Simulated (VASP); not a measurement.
## SiGe (strained zincblende), r²SCAN single-point calculation: VASP's output and the unnamed code's

POSCAR

```
Ge Si
 1.0000000000000000
     0.0000000000000000    2.8277779008000001    2.8277779008000001
     2.8277779008000001    0.0000000000000000    2.8277779008000001
     2.8277779008000001    2.8277779008000001    0.0000000000000000
 Ge  Si
   1   1
Cartesian
  0.0000000000000000  0.0000000000000000  0.0000000000000000
  1.4138889504000001  1.4138889504000001  1.4138889504000001
```

VASP ran with the recommended PBE PAW datasets (18 valence electrons in the cell).

From OUTCAR

```
k-points           NKPTS =     29   k-points in BZ     NKDIM =     29   number of bands    NBANDS=     16

   NELECT =      18.0000    total number of electrons

   dimension x,y,z NGX =    30 NGY =   30 NGZ =   30
   dimension x,y,z NGXF=    60 NGYF=   60 NGZF=   60

  energy-cutoff  :      520.00
  volume of cell :       45.22
      direct lattice vectors                 reciprocal lattice vectors
     0.000000000  2.827777901  2.827777901    -0.176817281  0.176817281  0.176817281
     2.827777901  0.000000000  2.827777901     0.176817281 -0.176817281  0.176817281
     2.827777901  2.827777901  0.000000000     0.176817281  0.176817281 -0.176817281

 k-points in reciprocal lattice and weights: KPOINTS created by Atomic Simulation Env
   0.00000000  0.00000000  0.00000000       0.002
   0.12500000  0.00000000  0.00000000       0.016
   0.25000000  0.00000000  0.00000000       0.016
   0.37500000  0.00000000  0.00000000       0.016
   0.50000000  0.00000000  0.00000000       0.008
   0.12500000  0.12500000  0.00000000       0.012
   0.25000000  0.12500000  0.00000000       0.047
   0.37500000  0.12500000  0.00000000       0.047
   ...

 E-fermi :   4.7246

 k-point     1 :       0.0000    0.0000    0.0000
  band No.  band energies     occupation
      1     -20.2992      2.00000
      2     -20.2992      2.00000
      3     -20.2992      2.00000
      4     -20.2707      2.00000
      5     -20.2707      2.00000
      6      -7.8369      2.00000
      7       4.6758      2.00000
      8       4.6758      2.00000
      9       4.6758      2.00000
     10       6.1691      0.00000
     11       7.3671      0.00000
     12       7.3672      0.00000
     13       7.3672      0.00000
     14      12.3100      0.00000
     15      13.5423      0.00000
     16      13.5423      0.00000

 k-point     2 :       0.1250    0.0000    0.0000
  band No.  band energies     occupation
      1     -20.2991      2.00000
      2     -20.2984      2.00000
      3     -20.2984      2.00000
      4     -20.2706      2.00000
      5     -20.2706      2.00000
      6      -7.6417      2.00000
      7       2.7466      2.00000
      8       4.3666      2.00000
      9       4.3667      2.00000
     10       6.5712      0.00000
     11       7.8003      0.00000
     12       7.8003      0.00000
     13       8.5982      0.00000
     14      12.9625      0.00000
     15      12.9625      0.00000
     16      13.1118      0.00000

 k-point     3 :       0.2500    0.0000    0.0000
  band No.  band energies     occupation
      1     -20.2991      2.00000
      2     -20.2966      2.00000
      3     -20.2966      2.00000
      4     -20.2704      2.00000
      5     -20.2704      2.00000
      6      -7.0758      2.00000
      7       0.3587      2.00000
      8       3.8523      2.00000
      9       3.8524      2.00000
     10       6.1323      0.00000
     11       8.4090      0.00000
     12       8.4090      0.00000
     13      10.9526      0.00000
     14      12.8123      0.00000
     15      12.8123      0.00000
     16      13.6345      0.00000

 k-point     4 :       0.3750    0.0000    0.0000
  band No.  band energies     occupation
      1     -20.2991      2.00000
      2     -20.2951      2.00000
      3     -20.2950      2.00000
      4     -20.2699      2.00000
      5     -20.2699      2.00000
      6      -6.2481      2.00000
      7      -1.6231      2.00000
      8       3.4860      2.00000
      9       3.4860      2.00000
     10       5.7698      0.00000
     11       8.5188      0.00000
     12       8.5188      0.00000
     13      12.6152      0.00000
     14      13.8656      0.00000
     15      14.0417      0.00000
     16      14.0417      0.00000

 k-point     5 :       0.5000    0.0000    0.0000
  band No.  band energies     occupation
      1     -20.2991      2.00000
      2     -20.2945      2.00000
      3     -20.2945      2.00000
      4     -20.2697      2.00000
      5     -20.2697      2.00000
      6      -5.6976      2.00000
      7      -2.5655      2.00000
      8       3.3585      2.00000
      9       3.3586      2.00000
     10       5.6409      0.00000
     11       8.4676      0.00000
     12       8.4677      0.00000
     13      12.5694      0.00000
     14      15.7258      0.00000
     15      15.7828      0.00000
     16      15.7828      0.00000

 k-point     6 :       0.1250    0.1250    0.0000
  band No.  band energies     occupation
      1     -20.3001      2.00000
      2     -20.2977      2.00000
      3     -20.2976      2.00000
      4     -20.2712      2.00000
      5     -20.2701      2.00000
      6      -7.5756      2.00000
      7       2.8274      2.00000
      8       3.8513      2.00000
      9       3.8514      2.00000
     10       6.8248      0.00000
     11       7.8429      0.00000
     12       8.5234      0.00000
     13       8.5234      0.00000
     14      12.0011      0.00000
     15      13.4032      0.00000
     16      13.8180      0.00000

 ...

  Total       -1.2514191     -1.2514191     -1.2514191     -0.0000000      0.0000000      0.0000000
  in kB      -44.3350798    -44.3350798    -44.3350798     -0.0000000      0.0000000      0.0000000
  external PRESSURE =     -44.3350798 kB  Pullay stress =       0.0000000 kB

 POSITION                                       TOTAL-FORCE (eV/Angst)
 -----------------------------------------------------------------------------------
      0.00000      0.00000      0.00000         0.000000     -0.000000     -0.000000
      1.41389      1.41389      1.41389        -0.000000      0.000000      0.000000
 -----------------------------------------------------------------------------------
    total drift:                               -0.000018     -0.000018     -0.000018

  FREE ENERGIE OF THE ION-ELECTRON SYSTEM (eV)
  ---------------------------------------------------
  free  energy   TOTEN  =       -22.5738085724 eV

  energy  without entropy=      -22.5738085724  energy(sigma->0) =      -22.57380857
```

Datasets and cutoffs are each program's own. VASP's cell holds 18 valence electrons and the unnamed code's 18. The unnamed code's stress includes a Pulay correction; VASP's doesn't.

Problem. What does the unnamed code give for the same cell and level of theory?

Solution. gap between bands v and c 0.85 eV; least direct gap 1.51 eV; pressure -4.4 GPa.

The unnamed code printed

```
SCF 1 converged in 6 iterations: F = -4941.903799 eV  dr2 = 9.87e-10
  greatest PAW one-centre occupation: 0.998 electrons in one spin orbital (limit 2), on the Ge atom at site 0 (counted from 0), in its partial waves of l = 2
NSCF: frozen V_eff on 7 k-points
SCF converged after 6 iterations
Free energy (F): -4941.903799 eV
Harris-Foulkes:  -4941.903799 eV  (|F-HF|=1.73e-9)
Internal energy: -4941.903799 eV  (E = F + TS)
E sigma→0 (E₀):  -4941.903799 eV
Fermi energy:    6.650607 eV
--- Per-component energies (eV) ---
  E_band       = -172.236140
  E_kinetic    = 149.666651
  E_local      = -2692.433607  (includes V_loc(G=0)·N_el)
  E_nonlocal   = 444.670089
  E_hartree    = 1182.628185
  E_xc         = -119.792359
  E_vxc        = -116.542609  (∫ρ·V_xc dr)
  E_paw        = -2553.743158  (= ΣΔE_a)
  E_vpaw       = -328.578181  (= ΣTr[D̂ρ^β])
  E_aug_tail   = 0.000021  (compensation charges beyond the density's cutoff)
  E_vtau       = 5.724472  (kinetic-family band-sum trace: ∫τ·v_τ [+ j·A + Jᵃ·Aᵃ] dr)
  E_ewald      = -1351.737422
  E_core_change = -1.162199  (= ΣΔE_core)
  E_smearing   = -0.000000  (= −TS)
  E_closure    = 0.000000  (closes the sum)
  Σ components = -4941.903799   (vs F -4941.903799, Δ=0.00e0)
--- Forces (eV/Å), atoms counted from 1 ---
  atom   1  Ge     0.00000000    -0.00000000    -0.00000000
  atom   2  Si    -0.00000000     0.00000000     0.00000000
  max |Σ_I F_I| component: 1.30e-16 eV/Å
--- Stress (GPa, compression-positive) ---
       -4.379076      -0.000000      -0.000000
       -0.000000      -4.379076       0.000000
       -0.000000       0.000000      -4.379076
  P = ⅓ Tr σ = -4.3791 GPa (-43.791 kbar)
--- Band table (eV; the first three rows and the last of 29) ---
  k-point 0: bands = ["-18.2439", "-18.2439", "-18.2439", "-18.2158", "-18.2158", "-5.8627", "6.6506", "6.6506", "6.6506", "8.1634", "9.3437", "9.3437", "9.3437"]
  k-point 1: bands = ["-18.2439", "-18.2432", "-18.2432", "-18.2158", "-18.2158", "-5.6674", "4.7242", "6.3416", "6.3416", "8.5567", "9.7767", "9.7767", "10.5809"]
  k-point 2: bands = ["-18.2439", "-18.2414", "-18.2414", "-18.2155", "-18.2155", "-5.1013", "2.3352", "5.8274", "5.8274", "8.1153", "10.3842", "10.3842", "12.9390"]
  k-point 28: bands = ["-18.2451", "-18.2385", "-18.2333", "-18.2176", "-18.2135", "-2.1733", "-1.2729", "2.8324", "2.9003", "11.2352", "11.3966", "11.5379", "11.7491"]
```

Cost: the r2SCAN single point behind this (2 atoms in its input) needed 78 s of wall time on one MPI rank of Intel Xeon Platinum 8488C. Command: `mpirun -np 1 vasp_std`. The host was shared, so the time is rough.
